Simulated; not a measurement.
5 guesses for SbSe3N and where they end

Method: DFT PBE, scalar-relativistic, plane waves, PAW. All cells share a 420 eV cutoff and Γ-centred k meshes spaced at most about 0.3 Å⁻¹ (about 0.25 or finer for metals, 2π included). No spin polarisation in the final relaxations.

Each guess was relaxed in cell and atoms at zero pressure, within the symmetry of its start. These are static total energies at zero pressure. Coordination counts Sb or Se atoms around N (for each partner element, those within 1.25 times its shortest distance or 1.15 times the sum of covalent radii, where it is the nearest in units of that sum or under 1.3; a plus sign parts groups by distance over the sum of covalent radii; the shortest distance is added where it exceeds 1.18 times the sum of covalent radii).

```tsv
guess	made from	start group	V start (Å³/atom)	end group	V end (Å³/atom)	coordination at the end	gap on mesh (eV)	E over the lowest end (meV/atom)
1	random cell	P-62m	29.4	P-62m	24.0	N 2	0	390
2	random cell	P4mm	27.4	?	?	?	?	?
3	random cell	Pm-3m	25.3	Pm-3m (antiperovskite)	18.7	N 6 from 2.3 Å	0	208
4	NdBPt3 type	P4mm	23.8	P4mm	23.3	N 1+4	0	0
5	ZrPbO3 type	Amm2	25.5	Amm2	31.9	N 1	0	181
```

Guess 2 as it starts:

```
CELL_PARAMETERS angstrom
4.57823 0.00000 0.00000
0.00000 4.57823 0.00000
0.00000 0.00000 6.53061
ATOMIC_POSITIONS crystal
Sb 0.00000 0.00000 0.41912
Se 0.00000 0.50000 0.59783
Se 0.50000 0.00000 0.59783
Se 0.50000 0.50000 0.78993
N 0.00000 0.00000 0.76929
```

Task: Fill in the missing row: what does this guess relax into, and where does it rank?

Result: It ends in space group P4mm (No. 99), with a = 5.187 Å, c = 5.095 Å, 27.4 Å³/atom and no gap. It lies 219 meV/atom over the lowest end, above guess 3 and below guess 1. Counting Sb or Se atoms around N, this end has N 1 and the lowest (guess 4) has N 1+4.

```
Sb Se N
1.0
     5.18727    0.00000    0.00000
     0.00000    5.18727    0.00000
     0.00000    0.00000    5.09526
Sb Se N
1 3 1
Cartesian
  0.0000 0.0000 1.8604
  0.0000 2.5936 3.2964
  2.5936 0.0000 3.2964
  2.5936 2.5936 3.8498
  0.0000 0.0000 3.8693
```

Formation energies are uncorrected and refer to the elements' standard structures at the same level (N₂ as a molecule).

Task: Is the lowest end bound against the elements?

Result: No: its formation energy is +0.56 eV/atom. It can't be a ground state, since the elements alone are lower.

The k mesh leaves some 4 meV/atom of noise in the energy of each metallic cell. Weakly bound directions are ill-defined at this level, which has no dispersion term (P4mm at 23.3 Å³/atom, P4mm at 27.4 Å³/atom), and this can change margins and order among such cells. These runs have no spin–orbit coupling, which can matter for Sb. The reference form of Se is held partly by dispersion forces, which this level lacks. Cells relaxed within their symmetry can be saddle points. A lower structure may well exist outside this small set. Some structure types and database cells were kept out of the candidates from the start, so a known form may be missing.

Time and hardware: 5 of the runs behind this (PBE cell relaxation; inputs of 5 atoms) needed 61 s to 17 min of wall time each (median 7.8 min), on one thread of Arm Neoverse N1. Launch command: `dft run input.yaml --threads 1 --pin off --max-ram 2560MiB --backend cpu --events-out ev --progress --plain --runs-dir out`. The hosts were shared with other jobs. The program was a development build.
